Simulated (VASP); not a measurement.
Crystal: AlCl.

```xyz
2
Lattice="0.0000 2.8486 2.8486 2.8486 0.0000 2.8486 2.8486 2.8486 0.0000" Properties=species:S:1:pos:R:3 pbc="T T T"
Al    2.8486    2.8486    2.8486
Cl    0.0000    0.0000    0.0000
```

The cell was built by a generator and needn't be a form met in nature.

| Quantity | Value |
| --- | --- |
| Program | VASP 6.6.1 |
| Task | relaxation of cell and atoms |
| Functional | r2SCAN |
| Potentials or basis | VASP PAW PBE potentials, release 64 (Al, Cl) |
| Cutoff | 600 eV |
| k mesh | 8 × 8 × 8 |
| Occupations | fermi-dirac, width 0.05 eV |
| Spin | no spin polarisation |

At the start: pressure 5.9 GPa; volume 23.12 Å³/atom.

Q: How do energy, volume and symmetry change on relaxing?

A: Over 4 steps the energy falls by 81.3 meV/atom and the volume is 28.22 Å³/atom (+22.1 %); space group Fm-3m (No. 225, to 0.05 Å).

Step by step:
| step | energy change (eV) | largest force (eV/Å) | pressure (GPa) | volume (Å³) |
| --- | --- | --- | --- | --- |
| 1 | 0.0000 | 0.0000 | 5.89 | 46.23 |
| 2 | -0.1373 | 0.0000 | 1.99 | 52.15 |
| 3 | -0.1623 | 0.0000 | 0.18 | 56.03 |
| 4 | -0.1626 | 0.0000 | 0.03 | 56.45 |

Final structure:
```
CELL_PARAMETERS angstrom
0.00000 3.04463 3.04463
3.04463 0.00000 3.04463
3.04463 3.04463 0.00000
ATOMIC_POSITIONS crystal
Al 0.50000 0.50000 0.50000
Cl 0.00000 0.00000 0.00000
```

Caveat: the volume moved by over 15 % at a fixed basis, so the end points are rough; the PAW data sets were made with another functional, which shifts forces and pressure a little.

Cost: the r2SCAN cell relaxation behind this (2 atoms in its input) took 60 s of wall time on one MPI rank of Intel Xeon 6975P-C (Granite Rapids). The command was `mpirun -np 1 vasp_std > vasp.out`. The host was shared with other jobs, which can slow a run.
